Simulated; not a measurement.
Charge transition levels of Hf started on a Mg site in rocksalt MgO

Supercell of 64 atoms (a = 8.429 Å, b = 8.429 Å, c = 8.429 Å, α = 90.00°, β = 90.00°, γ = 90.00°), the single k point (¼, ¼, ¼) without its symmetry partners, the program with PAW and plane waves, without spin–orbit coupling. Each charge state was relaxed with PBEsol; other functionals are single points on PBEsol atoms; where several starts ran, each row takes the lowest. The valence top and gap of the host come from its small cell on a dense mesh, with the band extrema sought between the mesh points, lined up by the mean potential. Energies hold the monopole and alignment terms (assumed dielectric constant 9.8) and put the Fermi level at the host's valence top.

PBEsol (host gap 4.62 eV):

| charge | energy less that of q = +2 (eV) | moment (μB) | nearest atoms to the placed atom or the middle of the vacant sites (Å) |
| --- | --- | --- | --- |
| +2 | 0.000 | 0 (no spin) | O 2.08, O 2.08, O 2.08, O 2.08, O 2.08, O 2.08 |
| +1* | 4.612 | 1.0 | O 2.10, O 2.10, O 2.16, O 2.16, O 2.16, O 2.16 |
| 0* | 9.841 | 2.0 | O 2.18, O 2.18, O 2.19, O 2.19, O 2.21, O 2.21 |
| −1* | 15.652 | 1.0 | O 2.18, O 2.18, O 2.19, O 2.19, O 2.22, O 2.22 |

Task: Where do the PBEsol transition levels lie? A level (q/q′) is [E(q′) − E(q)]/(q − q′).

Result: Among the charges computed, from the valence top: (+2/+1) at 4.61 eV (with a starred state); (+1/0) at 5.23 eV (with a starred state), above the gap; (0/−1) at 5.81 eV (with a starred state), above the gap.

Task: With a host gap of 6.46 eV, estimate where HSE06 puts the levels of the charges +2, +1, 0.

Result: Among the charges computed, from the valence top: (+2/+1) at 5.71 eV; (+1/0) at 6.51 eV, above the gap.

HSE06 (host gap 6.46 eV):

```
charge  energy less that of q = +2 (eV)  moment (μB)  nearest atoms to the placed atom or the middle of the vacant sites (Å)
    +2                            0.000  0 (no spin)                          O 2.08, O 2.08, O 2.08, O 2.08, O 2.08, O 2.08
    +1                            5.708          1.0                          O 2.10, O 2.10, O 2.16, O 2.16, O 2.16, O 2.16
     0                           12.221          2.0                          O 2.18, O 2.18, O 2.19, O 2.19, O 2.21, O 2.21
```

Task: By HSE06 the formation energies against the elements at the valence top are -7.56 eV (q = +2), -1.85 eV (q = +1), 4.67 eV (q = 0). Which of these states is stable with the Fermi level 1.61 eV above the valence top?

Result: E(q) + q·E_F gives -4.34 eV (q = +2), -0.24 eV (q = +1), 4.67 eV (q = 0), so q = +2 (charges beyond the list could lie lower).

* the charge sits partly or wholly in a band of the host, so this cell can't place a level with this state, and a match or miss with it says little.

A level within a few tenths of an eV of an edge may be shallow, or near the edge only because that functional's gap is too small. A cell of this size at one k point can't place a shallow carrier.

Semilocal functionals tend to spread a hole or an electron that a hybrid traps, and a hybrid on PBEsol atoms lacks the distortion that traps it.

The alignment term reaches 0.76 eV here, and the levels are uncertain by a good part of that.

By PBEsol the host's top filled band at this k point lies 0.10 eV below the valence top and its lowest empty band 0.92 eV above the conduction edge. A charge in those bands shifts the levels by as much, and the point-charge term doesn't apply to it.

A level outside the gap means that one of its two charge states isn't stable for a Fermi level in the gap, in this cell.

Hf on the Mg site acts as a double donor. In the +2 state it is formally Hf⁴⁺ with an empty 5d shell, and its higher charge than Mg²⁺ draws the oxygen neighbours in to 2.08 Å. Any further electron must enter Hf 5d or conduction-band states, as the filled O 2p shell offers no room, so the donor levels lie far above the valence top. HSE06 places (+2/+1) high in the gap, at 5.71 eV, which suggests an electron held at least partly in Hf 5d, although PBEsol gives no firm support for such a bound state. The second level, at 6.51 eV, is too close to the conduction edge to show whether neutral Hf can exist in the gap.

With the Fermi level at 1.61 eV, +2 is clearly the lowest of the computed charges. Its negative formation energy doesn't imply unlimited solubility, however: it is taken against the elements, whereas the strong Hf–O bonding that favours incorporation also stabilises competing HfO₂.

Wall-clock times, where recorded: PBEsol single point (5 runs, 2 to 64 atoms), 0.5 to 16 s each on 7 to 8 threads, plus one NVIDIA GB300 GPU for 3 of the runs; PBEsol relaxation (4 runs, 64 atoms), 3.8 to 17 s each on one NVIDIA GB200 GPU, with 8 threads; HSE06 single point (8 runs, 2 to 64 atoms), 3.9 s to 3.8 min each on 7 to 8 threads, plus one NVIDIA GB200 or GB300 GPU for 6 of the runs. They ran on 7 to 8 threads of Arm Neoverse V2 (where recorded), plus one NVIDIA GB200 or GB300 GPU for 13 of the runs. The times give a sense of scale, and aren't a controlled comparison. Some machines were shared, so the times are rough. The program was a development build.
